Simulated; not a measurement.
SiNi, a known structure type with other elements, at an estimated volume

```yaml
crystal:
  lattice:
    - [5.40286, 0.00000, 0.00000]
    - [0.00000, 3.12137, 0.00000]
    - [0.00000, 0.00000, 6.09790]
  atoms:
    - { symbol: Si, position: [0.19000, 0.25000, 0.57000] }
    - { symbol: Si, position: [0.31000, 0.75000, 0.07000] }
    - { symbol: Si, position: [0.69000, 0.25000, 0.93000] }
    - { symbol: Si, position: [0.81000, 0.75000, 0.43000] }
    - { symbol: Ni, position: [0.00500, 0.25000, 0.20000] }
    - { symbol: Ni, position: [0.49500, 0.75000, 0.70000] }
    - { symbol: Ni, position: [0.50500, 0.25000, 0.30000] }
    - { symbol: Ni, position: [0.99500, 0.75000, 0.80000] }
```

Single point with PBE, no spin polarisation. Cutoff 420 eV, PAW datasets, 6×11×6 Γ-centred k mesh, gaussian filling (width 0.0429 eV).

Problem. Give the Bader charges.

Solution. Bader charges in e: Si +0.34, Ni -0.34. In the mean Si gives up most and Ni takes most.

Problem. What is the formation energy?

Solution. -0.46 eV an atom against the elements' usual phases (free molecules for gases, crystals otherwise, with no correction for O₂ or N₂), so it is bound against them; other compounds may still compete. Relaxing would lower it.

Problem. What does the stress say?

Solution. The pressure is -6.9 GPa (compression positive), so with the atoms held at these fractions the cell would first shrink. The principal stresses -11.3, -6.1, -3.5 GPa differ, so its shape would change too.

Problem. Is there a gap?

Solution. It is a metal, with about 3 states/eV a cell as the mean within 0.25 eV of the Fermi level, mostly Ni d (50 %) and Si p (35 %).

Problem. Which atom feels the largest force, and which way?

Solution. The largest is on Ni5 (and as large on other atoms): 0.29 eV/Å, components (-0.08, 0.00, -0.27). It makes 116° with the line to a nearest neighbour, Si4 at 2.35 Å.

Origin: a known structure type with other elements, at an estimated volume, so it need not be a known compound. Caveats: no spin polarisation, so a magnetic state may lie lower.

Timing: the run behind this (8 atoms in its input) took 1.8 min (wall time) on one thread (processor not recorded). The program was a development build.
